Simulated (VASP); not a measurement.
# RaS (P-6m2) in VASP: further runs, part 2 of 2

VASP 6.6.1. Earlier steps stand in the parts before.

### Step 3. Single point, r2SCAN

This run uses another cell than the first one, of 35.64 Å³/atom, 0.807 times its volume.

The input, POSCAR:

```
RaS
1.0
    4.4847563236      0.0000000000      0.0000000000
   -2.2423781618      3.8839129060      0.0000000000
    0.0000000000      0.0000000000      4.0919199607
Ra S
1 1
Direct
    0.0000000000      0.0000000000      0.0000000000
    0.6666666667      0.3333333333      0.5000000000
```

The input, INCAR.step1:

```
SYSTEM = RaS
ALGO = Normal ; EDIFF = 1E-4
ENCUT = 520 ; GGA = PE
ISMEAR = -5 ; LASPH = .TRUE.
LCHARG = .FALSE. ; LREAL = .FALSE.
LWAVE = .TRUE. ; NELM = 60
PREC = Accurate ; SIGMA = 0.05
```

The input, INCAR.step2:

```
SYSTEM = RaS
ALGO = Normal ; EDIFF = 1E-6
ENCUT = 520 ; ISIF = 2
ISMEAR = 0 ; ISTART = 1
LASPH = .TRUE. ; LCHARG = .FALSE.
LMIXTAU = .TRUE. ; LORBIT = 11
LREAL = .FALSE. ; LWAVE = .FALSE.
METAGGA = R2SCAN ; NELM = 60
PREC = Accurate ; SIGMA = 0.05
```

The input, KPOINTS:

```
k-points
0
G
  6 6 6
  0 0 0
```

Potentials or basis: VASP PAW PBE potentials, release 64 (Ra_sv, S).

The run is started by

```
$ cat potpaw_PBE.64/Ra_sv/POTCAR potpaw_PBE.64/S/POTCAR > POTCAR
$ cp INCAR.step1 INCAR
$ mpirun -np 1 vasp_std > vasp.out
$ cp INCAR.step2 INCAR
$ mpirun -np 1 vasp_std > vasp.out
```

OUTCAR:

```text
SYSTEM = RaS
   EDIFF = 1E-6
   ENCUT = 520
   ISIF = 2
   ISMEAR = 0
   ISTART = 1
   LASPH = .TRUE.
   LORBIT = 11
   LREAL = .FALSE.
   METAGGA = R2SCAN
   NELM = 60
   PREC = Accurate

 ion  position               nearest neighbor table
   1  0.000  0.000  0.000-
   2  0.667  0.333  0.500-

  LATTYP: Found a hexagonal cell.
 ALAT       =     4.4847563236
 C/A-ratio  =     0.9124063083

  Lattice vectors:
[... 555 lines left out ...]
  -------------------------------------------------------------------------------------
  Total       -0.0103347     -0.0103347     -0.0190228      0.0000000     -0.0000000      0.0000000
  in kB       -0.2323121     -0.2323121     -0.4276107      0.0000000     -0.0000000      0.0000000
  external PRESSURE =      -0.2974117 kB  Pullay stress =       0.0000000 kB

 VOLUME and BASIS-vectors are now :
 -----------------------------------------------------------------------------
  energy-cutoff  :      520.00
  volume of cell :       71.27
      direct lattice vectors                 reciprocal lattice vectors
     4.484756324  0.000000000  0.000000000     0.222977555  0.128736151  0.000000000
    -2.242378162  3.883912906  0.000000000     0.000000000  0.257472303  0.000000000
     0.000000000  0.000000000  4.091919961     0.000000000  0.000000000  0.244384057

 POSITION                                       TOTAL-FORCE (eV/Angst)
 -----------------------------------------------------------------------------------
      0.00000      0.00000      0.00000         0.000000      0.000000      0.000000
      2.24238      1.29464      2.04596        -0.000000     -0.000000      0.000000
 -----------------------------------------------------------------------------------
    total drift:                               -0.000000      0.000000     -0.000000

  FREE ENERGIE OF THE ION-ELECTRON SYSTEM (eV)
  ---------------------------------------------------
  free  energy   TOTEN  =       -76.7499728493 eV

  energy  without entropy=      -76.7499728493  energy(sigma->0) =      -76.74997285

 total charge

# of ion       s       p       d       f       tot
--------------------------------------------------
    1        2.024   5.316   0.171   0.033   7.544
    2        1.309   2.444   0.000   0.000   3.753
--------------------------------------------------
tot          3.333   7.760   0.171   0.033  11.297
```

OSZICAR.step1:

```text
N       E                     dE             d eps       ncg     rms          rms(c)
DAV:   1     0.125506560182E+03    0.12551E+03   -0.62729E+03   672   0.114E+03
DAV:   2    -0.323409479937E+00   -0.12583E+03   -0.12118E+03  1020   0.246E+02
DAV:   3    -0.961530818000E+01   -0.92919E+01   -0.92320E+01   888   0.724E+01
DAV:   4    -0.984811845194E+01   -0.23281E+00   -0.23203E+00   896   0.145E+01
DAV:   5    -0.986109545907E+01   -0.12977E-01   -0.12976E-01  1048   0.295E+00    0.938E+00
DAV:   6    -0.913082289273E+01    0.73027E+00   -0.16293E+00   788   0.674E+00    0.634E+00
DAV:   7    -0.910556984942E+01    0.25253E-01   -0.43190E-01   972   0.370E+00    0.534E+00
DAV:   8    -0.911113170129E+01   -0.55619E-02   -0.31653E-02   860   0.131E+00    0.241E+00
DAV:   9    -0.911584458176E+01   -0.47129E-02   -0.64814E-03   716   0.662E-01    0.255E-01
DAV:  10    -0.911608688483E+01   -0.24230E-03   -0.19325E-04   800   0.121E-01    0.167E-01
DAV:  11    -0.911682479790E+01   -0.73791E-03   -0.84926E-04   708   0.214E-01    0.127E-01
DAV:  12    -0.911684160522E+01   -0.16807E-04   -0.19880E-05   600   0.353E-02
   1 F= -.91168416E+01 E0= -.91168416E+01  d E =0.000000E+00
```

It took 78 s on 1 thread of AMD EPYC 9R45 (Zen 5), shared host; peak memory 0.19 GiB.

What came out:

| Property | Result |
| --- | --- |
| Free energy | -76.7500 eV |
| Pressure | 0.0 GPa |
| Band gap on the k mesh | 2.44 eV, direct |
| Valence electrons inside the program's atomic spheres | Ra 7.54; S 3.75 |

Levels at points of the mesh, in eV from the valence-band top:
```
           k point  band 6  band 7  band 8  band 9  band 10  band 11
(0.00, 0.00, 0.00)   -0.72   -0.72    0.00    2.44     3.11     6.28
(0.50, 0.00, 0.00)   -1.89   -0.65   -0.37    2.82     5.98     6.66
(0.00, 0.00, 0.50)   -2.37   -0.69   -0.69    4.79     4.79     4.85
(0.50, 0.00, 0.50)   -1.40   -1.16   -1.01    4.12     5.46     8.18
```

Caveat: the PAW data sets were made with another functional, which shifts forces and pressure a little; spin-orbit coupling is left out, which moves the levels of the heavy elements. r2SCAN opens gaps a little over a GGA but as a rule still falls short of measured ones.

### Step 4. Single point, PBE

This run uses another cell than the first one, of 40.64 Å³/atom, 0.920 times its volume.

The input, INCAR:

```
ALGO = Normal
EDIFF = 1E-7
ENCUT = 520
GGA = PE
ISIF = 2
ISMEAR = 0
LASPH = T
LCHARG = F
LREAL = F
LWAVE = F
NBANDS = 15
NELM = 60
PREC = Accurate
SIGMA = 0.05
```

The input, KPOINTS:

```
k-points
0
Gamma
  6 6 4
```

The input, POSCAR:

```
RaS
1.0
    4.7169458280      0.0000000000      0.0000000000
   -2.3584729140      4.0849949153      0.0000000000
    0.0000000000      0.0000000000      4.2180526182
Ra S
1 1
Direct
    0.0000000000      0.0000000000      0.0000000000
    0.6666666667      0.3333333333      0.5000000000
```

The run is started by

```
$ cat potpaw_PBE.64/Ra_sv/POTCAR potpaw_PBE.64/S/POTCAR > POTCAR
$ mpirun -np 1 vasp_std > vasp.out
```

It took 18 s on 1 thread of AMD EPYC 9R45 (Zen 5), shared host; peak memory 0.18 GiB.

It converged, with:

- Free energy: -8.9958 eV
- Pressure: -3.5 GPa
- Band gap on the k mesh: 1.80 eV, direct

Stress tensor (GPa, compression positive):
```
-3.61  0.00  0.00
 0.00 -3.61  0.00
 0.00  0.00 -3.17
```

Levels at points of the mesh, in eV from the valence-band top:
```tsv
k point	band 6	band 7	band 8	band 9	band 10	band 11
(0.00, 0.00, 0.00)	-0.63	-0.63	0.00	1.80	2.50	5.39
(0.50, 0.00, 0.00)	-1.71	-0.43	-0.38	2.52	4.78	5.62
(0.00, 0.00, 0.50)	-2.10	-0.57	-0.57	4.19	4.19	4.26
(0.50, 0.00, 0.50)	-1.27	-0.96	-0.91	3.50	4.54	6.80
```

Caveat: spin-orbit coupling is left out, which moves the levels of the heavy elements.

### Step 5. Relaxation of shape and atoms at fixed volume, PBE

This run uses another cell than the first one, of 40.64 Å³/atom, 0.920 times its volume.

The input, INCAR:

```
SYSTEM = RaS
  PREC = Accurate
  ENCUT = 600
  EDIFF = 1E-7
  ISMEAR = 0
  SIGMA = 0.05
  LREAL = .False.
  LASPH = .True.
  NELM = 100
  ALGO = Fast
  ISIF = 4
  LWAVE = .False.
  LCHARG = .False.
  GGA = PE
  IBRION = 2
  NSW = 60
  EDIFFG = -0.04
```

The input, KPOINTS:

```
regular mesh
0
Gamma
  6 6 4
  0 0 0
```

POSCAR is that of step 4.

The run is started by

```
$ cat potpaw_PBE.64/Ra_sv/POTCAR potpaw_PBE.64/S/POTCAR > POTCAR
$ mpirun -np 1 vasp_std > vasp.out
```

Wall time 44 s (1 thread of AMD EPYC 9R45 (Zen 5), shared host); peak memory 0.23 GiB.

Results (log left out):

```yaml
Free_energy: -8.9958 eV
Energy_gained_by_relaxing: 0.2 meV/atom
Ionic_steps: 2
Pressure_after_relaxing: -3.5 GPa
Band_gap_on_the_k_mesh: 1.81 eV, direct
```

Stress tensor (GPa, compression positive):
```
-3.52  0.00  0.00
 0.00 -3.52  0.00
 0.00  0.00 -3.44
```

The path:
| step | energy change (eV) | largest force (eV/Å) | pressure (GPa) | volume (Å³) |
| --- | --- | --- | --- | --- |
| 1 | 0.0000 | 0.0000 | -3.47 | 81.28 |
| 2 | -0.0005 | 0.0000 | -3.49 | 81.28 |

Final structure:
```yaml
crystal:
  lattice:
    - [4.70853, 0.00000, 0.00000]
    - [-2.35426, 4.07770, 0.00000]
    - [0.00000, 0.00000, 4.23315]
  atoms:
    - { symbol: Ra, position: [0.00000, 0.00000, 0.00000] }
    - { symbol: S, position: [0.66667, 0.33333, 0.50000] }
```

Levels at points of the mesh, in eV from the valence-band top:
```csv
k point,band 5,band 6,band 7,band 8,band 9,band 10,band 11,band 12
"(0.00, 0.00, 0.00)",-10.37,-0.60,-0.60,0.00,1.81,2.54,5.39,5.39
"(0.50, 0.00, 0.00)",-9.49,-1.69,-0.44,-0.36,2.53,4.81,5.63,6.12
"(0.00, 0.00, 0.50)",-9.27,-2.08,-0.54,-0.54,4.20,4.20,4.26,4.83
"(0.50, 0.00, 0.50)",-10.02,-1.26,-0.93,-0.89,3.50,4.56,6.84,7.01
```

Caveat: spin-orbit coupling is left out, which moves the levels of the heavy elements.

### Step 6. Overview

| task | level | cell | k mesh | cutoff (eV) | gap on the mesh (eV) | pressure (GPa) |
| --- | --- | --- | --- | --- | --- | --- |
| single point | PBE | P-6m2, 44.19 Å³/atom | 6 × 6 × 4 | 520 | 1.54 | -5.1 |
| single point | r2SCAN | P-6m2, 35.64 Å³/atom | 6 × 6 × 6 | 520 | 2.44 | 0.0 |
| single point | PBE | P-6m2, 40.64 Å³/atom | 6 × 6 × 4 | 520 | 1.80 | -3.5 |
| relaxation of shape and atoms at fixed volume | PBE | relaxed at fixed volume | 6 × 6 × 4 | 600 | 1.81 | -3.5 |

Alike in all rows: potentials or basis VASP PAW PBE potentials, release 64 (Ra_sv, S); no spin polarisation; smearing gaussian 0.05 eV.

On the cell as given the gap runs from 1.54 eV (PBE) to 2.44 eV (r2SCAN); the meshes differ, which moves gaps too. The pressure there spans -5.1 GPa (PBE) to 0.0 GPa (r2SCAN); a positive pressure means that this level wants a larger cell, a negative one a smaller.

Caveats: spin-orbit coupling is left out, which moves the levels of the heavy elements; the PAW data sets were made with another functional, which shifts forces and pressure a little (some runs).

Total energies depend on the potentials used, so only differences within one code and one set of settings carry meaning.
